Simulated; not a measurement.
# Stability checks on a candidate for Cd3HgS4

The structure comes from a generated guess, relaxed at this level; another structure or a mixture of phases may lie lower.

The calculation used an electronic-structure code, DFT PBE, scalar-relativistic, plane waves, PAW. Cutoff 420 eV, Γ-centred 6×6×6 mesh (8-atom cell), Gaussian smearing of 0.02 eV, no spin polarisation.

```cif
data_structure
_symmetry_space_group_name_H-M 'P-43m'
_symmetry_Int_Tables_number 215
_cell_length_a 5.9422
_cell_length_b 5.9422
_cell_length_c 5.9422
_cell_angle_alpha 90.000
_cell_angle_beta 90.000
_cell_angle_gamma 90.000
_cell_volume 209.82
loop_
_atom_site_label
_atom_site_type_symbol
_atom_site_symmetry_multiplicity
_atom_site_Wyckoff_symbol
_atom_site_fract_x
_atom_site_fract_y
_atom_site_fract_z
_atom_site_occupancy
Cd1 Cd 3 d 0.00000 0.00000 0.50000 1
Hg1 Hg 1 b 0.50000 0.50000 0.50000 1
S1 S 4 e 0.75189 0.75189 0.75189 1
```

Energies over the elements count from the elements' standard structures at the same level, with no fitted energy shifts. The references include crystalline Hg.

Question: These tests were run: energy against the elements; random kick, then relaxation without symmetry; elastic tensor. What do they show?

Answer:

| test | result |
| --- | --- |
| energy against the elements | −0.530 eV/atom |
| random kick, then relaxation without symmetry | returns |
| elastic tensor | least eigenvalue 19 GPa |

It fails none of these tests. Whether a mixture of other phases lies lower isn't tested here. Phonons away from Γ weren't computed.

Spin–orbit coupling, which can matter for Hg, is left out. The reference form of S is held partly by dispersion forces, which this level lacks. The kick test ran on a coarse mesh. The run for the elastic tensor used a 6×6×6 k mesh.

Wall times with 8 atoms in the input, where recorded: PBE single point, 9.7 s; PBE cell relaxation (2 runs), 40 to 71 s each; PBE elastic-constant run, 23 min. They ran on one thread of Intel Xeon Platinum 8259CL (Skylake/Cascade Lake). Launch command: `dft run input.yaml --threads 1 --pin off --max-ram 2560MiB --backend cpu --events-out ev --progress --plain --runs-dir out`. Each time covers all that its run computed. The hosts were shared, and the program was a development build.
